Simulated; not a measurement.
This input for LuHg in the CsCl-type structure was spoiled on purpose:

```yaml
crystal:
  lattice:
    - [3.6548011791, 0.0, 0.0]
    - [0.0, 3.6548011791, 0.0]
    - [0.0, 0.0, 3.6548011791]
  atoms:
    - { symbol: Lu, position: [0.0, 0.0, 0.0] }
    - { symbol: Hg, position: [0.5, 0.5, 0.5] }
basis:
  ecutwfc: 420
  ecutrho_ratio: 4
kpoints:
  mp_grid: { grid: [10, 10, 10] }
hamiltonian:
  xc: pbe
scf:
  occupations: { method: gaussian, width: 0.05 }
  max_iter: 50
output:
  forces: true
  stress: true
ENCUT: 400
```

Launched as:
```sh
dft run input.yaml --threads 2 --pin off --max-ram 2662MiB --backend cpu --events-out ev --progress --plain --runs-dir out
```

Task: What is wrong with it?

Result: A keyword of another program. Against the sound input: ENCUT: 400 (the cap on iterations is only a precaution).

What the program printed:

```
Error: YAML parse error: error: line 22 column 1: unknown field `ENCUT`, expected one of crystal, accuracy, basis, kpoints, hamiltonian, magnetization, projection, total_charge, correlation, batch, efield, external_charges, scf, relax, neb, saddle, md, ramp, phonons, dielectric, real_time, elastic, magnetic_configurations, gw, evaluate, workflow, output, checkpoint, execution
  --> <input>:22:1
   |
```

The input was refused before any iteration. It ran for 0.03 s on 2 threads of Arm Neoverse V1, with other jobs on the host, peak memory 0.022 GiB. The run before the change (PBE, 420 eV, 10×10×10 mesh) gave:

| run | P (GPa) | gap on the mesh (eV) | cell moment (μB) | largest force component (eV/Å) |
| --- | --- | --- | --- | --- |
| sound | 0.0 | metal | – | 0.000 |

The start was a prototype's sites filled with these elements; the Crystallography Open Database holds the compound in this structure.
